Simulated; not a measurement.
Level of theory: DFT PBE, scalar-relativistic, plane waves, PAW. Settings: cutoff 420 eV, Γ-centred meshes spaced at most about 0.3 Å⁻¹, and about 0.25 Å⁻¹ or finer for metals (2π included), Gaussian smearing. No spin polarisation.

These are static total energies at zero pressure.

Two forms of HfTa₂N₄ were relaxed alike.

A.

```cif
data_structure
_symmetry_space_group_name_H-M 'P3m1'
_symmetry_Int_Tables_number 156
_cell_length_a 3.4113
_cell_length_b 3.4113
_cell_length_c 8.9610
_cell_angle_alpha 90.000
_cell_angle_beta 90.000
_cell_angle_gamma 120.000
_cell_volume 90.31
loop_
_atom_site_label
_atom_site_type_symbol
_atom_site_symmetry_multiplicity
_atom_site_Wyckoff_symbol
_atom_site_fract_x
_atom_site_fract_y
_atom_site_fract_z
_atom_site_occupancy
Hf1 Hf 1 a 0.00000 0.00000 0.71043 1
Ta1 Ta 1 c 0.66667 0.33333 0.38458 1
Ta2 Ta 1 b 0.33333 0.66667 0.04211 1
N1 N 1 b 0.33333 0.66667 0.78024 1
N2 N 1 b 0.33333 0.66667 0.26226 1
N3 N 1 a 0.00000 0.00000 0.47776 1
N4 N 1 a 0.00000 0.00000 0.01061 1
```

B.

```cif
data_structure
_symmetry_space_group_name_H-M 'Fd-3m:1'
_symmetry_Int_Tables_number 227
_cell_length_a 8.8921
_cell_length_b 8.8921
_cell_length_c 8.8921
_cell_angle_alpha 90.000
_cell_angle_beta 90.000
_cell_angle_gamma 90.000
_cell_volume 703.09
loop_
_atom_site_label
_atom_site_type_symbol
_atom_site_symmetry_multiplicity
_atom_site_Wyckoff_symbol
_atom_site_fract_x
_atom_site_fract_y
_atom_site_fract_z
_atom_site_occupancy
Hf1 Hf 8 a 0.50000 0.00000 0.50000 1
Ta1 Ta 16 d 0.37500 0.87500 0.12500 1
N1 N 32 e 0.13346 0.86654 0.13346 1
```

Task: Which form is favoured at zero pressure, and by what margin per atom?

Result: B is lower, by 66 meV/atom. A has space group P3m1 (No. 156), 12.9 Å³/atom and no gap on its mesh; B has the spinel type, space group Fd-3m (No. 227), 12.6 Å³/atom and no gap. Counting N atoms around Hf and Ta (those within 1.25 times the shortest such distance or 1.15 times the sum of covalent radii; a plus sign parts nearer from farther groups; a slash parts the counts of unlike sites), A has Hf 4+1, Ta 4+1/6 and B has Hf 4, Ta 6. In A, around Hf lie 4 N at 2.07–2.08 Å, 1 N at 2.69 Å, 6 Hf at 3.41 Å and 6 Ta at 3.52–3.57 Å; around Ta on its first site lie 6 N at 2.14–2.25 Å, 6 Ta at 3.41 Å and 3 Hf at 3.52 Å; N on its first site has 3 Hf at 2.07 Å and 1 Ta at 2.35 Å; 4 more sites not described. In B, around Hf lie 4 N at 2.06 Å and 12 Ta at 3.69 Å; Ta has 6 N at 2.15 Å, 6 Ta at 3.14 Å and 6 Hf at 3.69 Å; N has 1 Hf at 2.06 Å and 3 Ta at 2.15 Å. Both come from invented guesses.

These runs have no spin–orbit coupling, which can matter for Hf and Ta. Cells relaxed within their symmetry can be saddle points.
